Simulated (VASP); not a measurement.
# AlN: DFT settings for training a machine-learned force field, 7 variants

AlN, F-43m (no. 216), 32 atoms in the cell. PBE, machine-learned force field (training under varied DFT settings); PAW potentials Al, N (PBE set).

| k mesh | DFT setting moved | Force error on the training data (meV/Å) | Energy error on the training data (meV/atom) | Change of the training forces when computed anew to a tighter threshold (meV/Å) | MD steps with a DFT calculation | MD steps | Time (s) |
|---|---|---|---|---|---|---|---|
| 2 × 2 × 2 | as recommended | 7.1 | 0.043 | 0.61 | 31 | 2000 | 584 |
| 1 × 1 × 1 | Gamma point alone | ? | ? | ? | ? | ? | 171 |
| 2 × 2 × 2 | wider smearing | 7.1 | 0.043 | 0.62 | 31 | 2000 | 549 |
| 2 × 2 × 2 | narrow smearing | 7.1 | 0.043 | 0.61 | 31 | 2000 | 500 |
| 2 × 2 × 2 | loose EDIFF | 8.8 | 0.065 | 4.84 | 19 | 2000 | 281 |
| 2 × 2 × 2 | no real-space projectors, PREC=Accurate | 6.5 | 0.039 | 0.13 | 33 | 2000 | 866 |
| 2 × 2 × 2 | low cutoff | 8.5 | 0.062 | 0.79 | 19 | 2000 | 278 |

What would be expected in the open row?

Answer: Force error on the training data (meV/Å): 8.7, Energy error on the training data (meV/atom): 0.061, Change of the training forces when computed anew to a tighter threshold (meV/Å): 0.58, MD steps with a DFT calculation: 24, MD steps: 2000.

Limits: Each row's error is against its own DFT data and its own structures: it shows how well they can be learned, not how right they are.

## Input of the first row

INCAR.step1:
```
  PREC = Normal
  ENCUT = 520
  EDIFF = 1E-6
  ISMEAR = 0
  SIGMA = 0.05
  ALGO = Normal
  LREAL = Auto
  LASPH = True
  NELM = 80
  NELMIN = 4
  LWAVE = False
  LCHARG = False
  GGA = PE
  KPAR = 4
  NCORE = 2
  IBRION = 0
  NSW = 2000
  POTIM = 1.5
  TEBEG = 150
  TEEND = 300
  ISYM = 0
  MDALGO = 3
  LANGEVIN_GAMMA = 10 10
  ISIF = 2
  RANDOM_SEED = 340571 0 0
  ML_LMLFF = True
  ML_MODE = train
  NWRITE = 0
  ML_MCONF = 600
  ML_MB = 1200
```

INCAR.step2:
```
  ML_LMLFF = True
  ML_MODE = refit
  LWAVE = False
  LCHARG = False
```

INCAR.step3:
```
  PREC = Normal
  ENCUT = 520
  EDIFF = 1E-7
  ISMEAR = 0
  SIGMA = 0.05
  ALGO = Normal
  LREAL = Auto
  LASPH = True
  NELM = 80
  NELMIN = 4
  LWAVE = False
  LCHARG = False
  GGA = PE
  KPAR = 4
  NCORE = 2
  IBRION = 11
  ISIF = 2
  NSW = 5
  ISYM = 0
```

KPOINTS.step1:
```
k-points
0
Monkhorst-Pack
  2 2 2
```

KPOINTS.step2:
```
k-points
0
Gamma
  1 1 1
```

POSCAR.fr:
```
  0.989280583141    0.241473591639    0.737729245163
  0.001520667266    0.502965074684    0.506594390821
  0.004115127803    0.748032999326    0.244680939504
  0.252767557179    0.999583671236    0.760129442708
  0.003300902054    0.997141885731    0.995470840640
  0.245346138411    0.245432980170    0.498731377163
  0.249290010678    0.497694747355    0.251704334298
  0.500412879554    0.747321265237    0.747357291722
  0.247071078881    0.743923002814    0.002885680464
  0.495532764087    0.996901698278    0.489117470869
  0.499607672668    0.243597415455    0.253576565313
  0.735791686201    0.485841194289    0.740627134207
  0.496110185854    0.501506712845    0.997726798888
  0.752856185552    0.744326899654    0.493726517775
  0.748322147063    0.988760996833    0.242482006722
  0.751284273235    0.237326044180    0.994672094980
  0.236593724887    0.483303747976    0.984555260759
  0.244576581267    0.759933392681    0.751877485831
  0.253089452925    0.990934273452    0.499593448179
  0.492736329472    0.248937456924    0.003521913558
  0.254932601415    0.251861095853    0.247412555054
  0.494610314122    0.496943832796    0.742349260470
  0.501094837618    0.751679064309    0.503999860227
  0.754664946022    0.990557950599    0.000853982643
  0.493006382030    0.983007052616    0.238122461878
  0.745851441421    0.248145151274    0.745579605804
  0.752797739031    0.494029475519    0.497345831837
  0.994951552336    0.744485757940    0.990106383934
  0.754150998449    0.747450380695    0.246442256849
  0.001687453502    0.999563669161    0.747375961155
  0.002481878314    0.244478033847    0.495623762409
  0.000661327809    0.501002235978    0.249523889097

  0.079301686780    0.273609683493    0.751914605990
  0.064828850299    0.522881484054    0.491343373532
  0.085520383464    0.778507957740    0.248820810328
  0.323312825730    0.034425290068    0.753047941443
  0.081005552252    0.026265452041    0.997681601361
  0.330311035576    0.277929519810    0.505114310134
  0.324368426649    0.531743893601    0.262230413593
  0.574353196045    0.777334265201    0.740683830851
  0.318151811735    0.762013864941    0.003121182795
  0.579432909031    0.031020394688    0.497378373072
  0.582166912104    0.273887437205    0.241705085703
  0.820333911782    0.525672712318    0.744387575502
  0.579254334695    0.525698407519    0.004361058806
  0.814694183937    0.764244977761    0.489808279924
  0.805419762654    0.012421094100    0.231556857484
  0.828353634867    0.286436965460    0.001204788118
  0.331409469215    0.532274306774    0.010909084308
  0.329744537296    0.780284360452    0.751992117528
  0.329069941483    0.029044995503    0.497231935823
  0.579274932511    0.278356075945    0.002055496479
  0.331012283330    0.276563595065    0.248825041837
  0.581920602129    0.545502469281    0.755363965887
  0.579141327714    0.782268550819    0.492136495759
  0.828312738691    0.021617360018    0.984337174807
  0.574616395387    0.025993990969    0.250927550816
  0.829063383830    0.278222749798    0.750788255573
  0.824358523971    0.529099933695    0.498559824557
  0.078687606168    0.771948679161    0.992695816903
  0.823786718074    0.767283951985    0.248995755149
  0.071737835405    0.011583204696    0.742996027542
  0.071971231512    0.265124461107    0.496822210543
  0.082647645974    0.537010205343    0.260876008061

  0.072367420343    0.276083472631    0.741369646890
  0.067552557192    0.508941270142    0.486143664308
  0.075747557643    0.745983622255    0.224639439349
  0.313860442409    0.015030179269    0.738135862462
  0.062401525358    0.007881583516    0.985854796241
  0.320776777204    0.265315204883    0.483688617002
  0.320834728458    0.517143231832    0.226501472584
  0.567104995857    0.752431827710    0.737526132149
  0.318024161648    0.765571368667    0.995182608049
  0.572719659437    0.009348826052    0.483359630690
  0.571257714675    0.268883254579    0.245093779123
  0.819845658706    0.515249910976    0.738477367748
  0.564105727375    0.501665792135    0.975200896801
  0.820905134739    0.759144406768    0.493645513944
  0.812623863242    0.008689356303    0.234499300348
  0.820319525846    0.261738218875    0.994172802043
  0.322437597624    0.521040359614    0.981246641735
  0.321360022719    0.756490641820    0.735918967858
  0.309859130570    0.013309938620    0.473827310111
  0.564894095639    0.259554853777    0.985743112370
  0.316021618344    0.254368368284    0.226579362364
  0.574494621537    0.509230012272    0.739806455546
  0.574260876619    0.775250691581    0.495597826066
  0.821949080225    0.003768275323    0.990750385525
  0.574270171719    0.016508910443    0.232408436329
  0.809862577951    0.257318148226    0.737784594308
  0.827551776619    0.512874907461    0.491116979359
  0.077819070204    0.759313857759    0.988871845013
  0.811567242156    0.746417913881    0.232659851235
  0.066989256545    0.021076126004    0.742488263356
  0.067751638822    0.260760788918    0.490857437267
  0.069259599791    0.504093888502    0.229658547129

  0.040967693745    0.241601872611    0.699722981685
  0.038449768678    0.498354806211    0.457327712105
  0.056156798107    0.763740869309    0.229985573262
  0.304318513355    0.005375729685    0.712981038554
  0.045386285720    0.997786246471    0.945363036503
  0.301619050982    0.254044397007    0.456299528328
  0.288278702470    0.499510454801    0.200469016021
  0.555246125086    0.757411711819    0.708635615212
  0.304623164889    0.744415792031    0.965549266912
  0.553937925546    0.010830642897    0.454064540858
  0.548679315485    0.254290756152    0.211608060948
  0.802713965896    0.506608442951    0.719067624784
  0.554168550959    0.502634786021    0.959167386903
  0.797723732265    0.761006881536    0.458019718225
  0.807298337513    0.010511513372    0.198842222088
  0.797238046354    0.250459700927    0.955683711999
  0.302088625495    0.492112226986    0.947473076545
  0.304090383606    0.757024942500    0.713855451732
  0.309156239664    0.004962701824    0.475185173237
  0.542113017764    0.260836818541    0.957191047188
  0.295399182425    0.263312646597    0.208188935429
  0.552308984541    0.504099218939    0.709757169276
  0.549453576319    0.757714200720    0.454815987910
  0.797311550955    0.008553285520    0.946691529499
  0.547475457652    0.001966205100    0.207132784800
  0.805964790569    0.249006459869    0.700521604826
  0.798228225714    0.503444853172    0.466023190137
  0.055253221627    0.761431346401    0.970483452008
  0.812543832219    0.773937219591    0.220241042214
  0.053835641700    0.005735460889    0.697476984813
  0.054369632170    0.254128293619    0.457348058978
  0.049639148806    0.501168808934    0.205896503173
```

POSCAR.step1:
```
AlN
1.0
   -4.367987119200      4.367987119200      4.367987119200
    4.367987119200     -4.367987119200      4.367987119200
    4.367987119200      4.367987119200     -4.367987119200
Al N
16 16
Direct
   -0.010801684447      0.242786427579      0.735396313935
    0.008556020642      0.503641162093      0.510690222256
   -0.000247491009      0.751346833987      0.240814343270
    0.243402728566      0.002757249744      0.763101356071
    0.012382601965     -0.005188083740      0.004407663297
    0.241435948878      0.230114221469      0.487528596223
    0.241749157023      0.490778808895      0.242326255411
    0.495518412403      0.749752383970      0.753367403463
    0.244415038034      0.741528920453      0.008513027395
    0.492074821541     -0.002952517987      0.491500816404
    0.499881899741      0.240883870866      0.241286180673
    0.740081585892      0.495188666571      0.740712443381
    0.492236082780      0.494048449694     -0.016803192737
    0.762959404679      0.747302448899      0.500418587521
    0.744302265079     -0.021288066348      0.238147713517
    0.736642832894      0.236570203748      0.000526713179
    0.254850361147      0.505003984592     -0.003359986249
    0.247521071912      0.734337731485      0.746954627626
    0.254177609301      0.007674750628      0.491952146178
    0.521110288090      0.258311353348      0.020604082756
    0.251607637573      0.251637238329      0.261577476517
    0.506551105188      0.496795462996      0.758793710143
    0.504038425593      0.755480895449      0.501150937947
    0.750618267894     -0.000841536227     -0.003552693380
    0.500211609806      0.006859952796      0.244766814185
    0.732942206954      0.232273484794      0.732832389230
    0.740854061303      0.499972087146      0.504164599575
   -0.004352413419      0.734952826117     -0.004909975033
    0.745997827039      0.733044002627      0.245480171097
   -0.003105070333     -0.005273185314      0.747739006443
    0.005644792377      0.246078366772      0.508823374491
   -0.014021413752      0.489944522025      0.228735837953
```

POSCAR.step2:
```
AlN
1.0
   -4.3679871192      4.3679871192      4.3679871192
    4.3679871192     -4.3679871192      4.3679871192
    4.3679871192      4.3679871192     -4.3679871192
Al N
16 16
Direct
    0.0000000000      0.2500000000      0.7500000000
    0.0000000000      0.5000000000      0.5000000000
    0.0000000000      0.7500000000      0.2500000000
    0.2500000000      0.0000000000      0.7500000000
    0.0000000000      0.0000000000      0.0000000000
    0.2500000000      0.2500000000      0.5000000000
    0.2500000000      0.5000000000      0.2500000000
    0.5000000000      0.7500000000      0.7500000000
    0.2500000000      0.7500000000      0.0000000000
    0.5000000000      0.0000000000      0.5000000000
    0.5000000000      0.2500000000      0.2500000000
    0.7500000000      0.5000000000      0.7500000000
    0.5000000000      0.5000000000      0.0000000000
    0.7500000000      0.7500000000      0.5000000000
    0.7500000000      0.0000000000      0.2500000000
    0.7500000000      0.2500000000      0.0000000000
    0.2500000000      0.5000000000      0.0000000000
    0.2500000000      0.7500000000      0.7500000000
    0.2500000000      0.0000000000      0.5000000000
    0.5000000000      0.2500000000      0.0000000000
    0.2500000000      0.2500000000      0.2500000000
    0.5000000000      0.5000000000      0.7500000000
    0.5000000000      0.7500000000      0.5000000000
    0.7500000000      0.0000000000      0.0000000000
    0.5000000000      0.0000000000      0.2500000000
    0.7500000000      0.2500000000      0.7500000000
    0.7500000000      0.5000000000      0.5000000000
    0.0000000000      0.7500000000      0.0000000000
    0.7500000000      0.7500000000      0.2500000000
    0.0000000000      0.0000000000      0.7500000000
    0.0000000000      0.2500000000      0.5000000000
    0.0000000000      0.5000000000      0.2500000000
```

POSCAR.step3:
```
AlN
1.0
   -4.367987119200      4.367987119200      4.367987119200
    4.367987119200     -4.367987119200      4.367987119200
    4.367987119200      4.367987119200     -4.367987119200
Al N
16 16
Direct
    0.989111604678      0.242767669048      0.734882467083
    0.007769368449      0.504737317306      0.511667711815
    0.001368888410      0.751058884252      0.241035859377
    0.245492962268      0.001795474973      0.763229396784
    0.010592861354      0.995063493665      0.001475244738
    0.241090292683      0.233527817408      0.489851288205
    0.243503067082      0.491882361918      0.244499501559
    0.497695804120      0.749385818501      0.752606754287
    0.245525897200      0.741859090040      0.007787948111
    0.492066133152      0.997595549401      0.490104374197
    0.499335152660      0.239852385197      0.243960825574
    0.737404693167      0.492279960159      0.739993104515
    0.492762877110      0.496673421145      0.986252440039
    0.761361776705      0.746841494175      0.498486036492
    0.745045830115      0.980875626888      0.238496078133
    0.740722571699      0.235431316492      0.999049920375
    0.249072527764      0.499065800797      0.991631107373
    0.243756306791      0.739608983572      0.745761052528
    0.257158620715      0.005020103088      0.494607620653
    0.515514032660      0.257677726958      0.020507568206
    0.252810444352      0.253660815426      0.258504614316
    0.504809322530      0.497278659947      0.756248338919
    0.503610506584      0.756976258539      0.503659849943
    0.751368771875      0.998114668139      0.997841057238
    0.497056804826      0.001609521926      0.242212302367
    0.735483156035      0.235827960637      0.735041381694
    0.743696168317      0.498888298587      0.502476208537
    0.995308018668      0.736796923388      0.993360128992
    0.748939920196      0.736980596706      0.247025772150
    0.997994169830      0.995999147878      0.746631993425
    0.006407047353      0.246337246354      0.508615572564
    0.989676524701      0.493081761078      0.232791630552
```

Commands (each step's output is kept before the next begins):
```
cat potpaw_PBE.64/Al/POTCAR potpaw_PBE.64/N/POTCAR > POTCAR
# POSCAR: the crystal's sites, moved at random by about 0.06 A along each axis
cp INCAR.step1 INCAR
cp KPOINTS.step1 KPOINTS
cp POSCAR.step1 POSCAR
mpirun -np 8 vasp_std > vasp.out
cp ML_ABN ../ML_AB.mesh
cp ML_ABN ML_AB
cp INCAR.step2 INCAR
cp KPOINTS.step2 KPOINTS
cp POSCAR.step2 POSCAR
mpirun -np 8 vasp_gam > vasp.out
# POSCAR.fr: 4 further structures after the one in POSCAR, taken evenly from ML_AB
cp INCAR.step3 INCAR
cp KPOINTS.step1 KPOINTS
cp POSCAR.step3 POSCAR
mpirun -np 8 vasp_std < POSCAR.fr > vasp.out
```

Changes of the last row against the first:
```
(steps 1 and 3)
- ENCUT = 520
+ ENCUT = 320
```

VASP 6.6.1 took 584 s on 8 cores (Intel Xeon Platinum 8259CL @ 2.50GHz (Skylake/Cascade Lake)), a shared host.
